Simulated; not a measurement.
## Forms of Be2S3: one energy to predict

Method: DFT PBE, scalar-relativistic, plane waves, PAW. Settings: cutoff 420 eV, Γ-centred meshes spaced at most about 0.3 Å⁻¹, and about 0.25 Å⁻¹ or finer for metals (2π included), Gaussian smearing. No spin polarisation.

Temperature and zero-point effects are left out. Rows are sorted by volume; energies count from the lowest form computed. Coordination counts S atoms around Be (those within 1.25 times the shortest such distance or 1.15 times the sum of covalent radii, 1.27 where that leaves under three; a plus sign parts nearer from farther groups; a slash parts the counts of unlike sites). The table shows 6 of 9 forms computed.

```tsv
row	form	source	atoms	coordination	V (Å³/atom)	gap on mesh (eV)	ΔE (meV/atom)
1	corundum type, R-3c	invented	10	Be 3+3	14.1	0	431
2	Imm2	invented	5	Be 4	15.7	0	148
3	C2	invented	5	Be 4	16.0	1.31	0
4	Pc	invented	10	Be 4	16.1	1.31	1
5	Cmc2_1	invented	10	Be 4/5	16.8	1.17	84
6	C2/m	invented	10	Be 4	18.7	0.53	?
```

The cell of row 6:

```yaml
crystal:
  lattice:
    - [3.06358, -1.71394, 0.00000]
    - [3.06358, 1.71394, 0.00000]
    - [-2.14353, 0.00000, 17.80811]
  atoms:
    - { symbol: Be, position: [0.67031, 0.67031, 0.15057] }
    - { symbol: Be, position: [0.32969, 0.32969, 0.84943] }
    - { symbol: Be, position: [0.18207, 0.18207, 0.54475] }
    - { symbol: Be, position: [0.81793, 0.81793, 0.45525] }
    - { symbol: S, position: [0.35205, 0.35205, 0.17791] }
    - { symbol: S, position: [0.13682, 0.13682, 0.42149] }
    - { symbol: S, position: [0.79235, 0.79235, 0.03966] }
    - { symbol: S, position: [0.64795, 0.64795, 0.82209] }
    - { symbol: S, position: [0.86318, 0.86318, 0.57851] }
    - { symbol: S, position: [0.20765, 0.20765, 0.96034] }
```

Question: How far above the lowest form does the open row lie?

Answer: 15 meV/atom, which puts it above row 4 and below row 5. Counting S atoms around Be, row 6 and the lowest form (row 3) both have Be 4. Row 6 holds S–S chains (shortest 2.25 Å); the lowest form (row 3) holds S–S pairs (shortest 2.11 Å).

An observed structure of this formula, if there is one, may be missing.

No dispersion correction is applied, so the spacing and binding between layers, chains or molecules are poorly described (C2/m, Cmc2_1), and this can change margins and order among such cells. Kohn–Sham gaps at this level usually fall short of measured ones. Cells relaxed within their symmetry can be saddle points. Some types were kept out of the candidates beforehand, so the set may lack a known form.

Fourfold beryllium alone does not secure a low energy: the Imm2 form has it too, yet is gapless and lies 148 meV/atom above the lowest form. What matters as well is how the sulfur makes up for the shortage of electrons. With Be²⁺, the formula cannot hold only S²⁻ without leaving holes in the S 3p band. In the C2 form, S–S pairs remove that shortage, as one disulfide and one sulfide ion balance two beryllium ions. The C2/m cell reaches the same balance differently, with formally neutral chain sulfur beside sulfide ions, which probably explains why it lies only 15 meV/atom higher despite its very different structure. Its 2.25 Å chain contacts are long for S–S single bonds, which suggests weakened bonding in the flat zigzag. The corundum type probably suffers twice, from unpaired sulfur and from a sixfold site too large for Be²⁺. Whether any of these forms would survive decomposition into BeS and sulfur is not tested by energies at a single composition.
